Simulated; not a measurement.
# Electric field gradients in BeBr$_{2}$

```
Be Br
1.0
     3.50909    0.00000    0.00000
    -1.75455    3.03896    0.00000
     0.00000    0.00000    6.99532
Be Br
1 2
Direct
  0.00000 0.00000 0.00000
  0.33333 0.66667 0.19557
  0.66667 0.33333 0.80443
```

Atom numbers follow the list: Be1, Br2, Br3.

Conventional cell: a = 3.509 Å, b = 3.509 Å, c = 6.995 Å, α = 90.00°, β = 90.00°, γ = 120.00°. Around Be (atom 1) lie 6 Br at 2.44 Å. Around Br (atom 2) lie 3 Be at 2.44 Å.

The structure comes from a relaxation in the same program, started in the CdI2 type, and has space group P-3m1. Whether it is a known phase or the ground state wasn't checked.

All numbers are computed: DFT, PBE, all-electron PAW with datasets made for the crystal, scalar-relativistic; DFT, PBE, PAW with the program's default frozen-core files, scalar-relativistic.

For the crystal-made all-electron datasets (AE datasets): a Γ-centred 13×13×7 k mesh, Fermi–Dirac smearing of 0.08 eV, cutoff 180 eV (chosen by the program for this cell), no spin polarisation. PAW takes a cutoff of 420 eV at this cell. The runs share mesh, smearing and spin set-up.

Vzz is the principal value of largest size of the traceless field-gradient tensor, in 10²¹ V/m², and η = (Vxx − Vyy)/Vzz with |Vzz| ≥ |Vyy| ≥ |Vxx|.

| site | site symmetry | Vzz (η), AE datasets | Vzz (η), PAW |
| --- | --- | --- | --- |
| Be1 | -3m. | 0 (under 0.004) | 0 (under 0.004) |
| Br2 | 3m. | -6.61 (η = 0.00) | -6.65 (η = 0.00) |

The Cartesian tensor at Br2 from AE datasets, in 10²¹ V/m²:

```
 3.31  0.00  0.00
 0.00  3.31  0.00
 0.00  0.00 -6.61
```

Timing: of two timed runs behind this (inputs of 3 atoms), the shorter took 10 s of wall time and the longer 23 s, on one thread of Arm Neoverse V2. Launch command: `dft run input.yaml --threads 1 --pin off --max-ram 3072MiB --backend cpu --events-out ev --progress --plain --runs-dir out`. The hosts were shared, so the times are rough. The program was a development build.
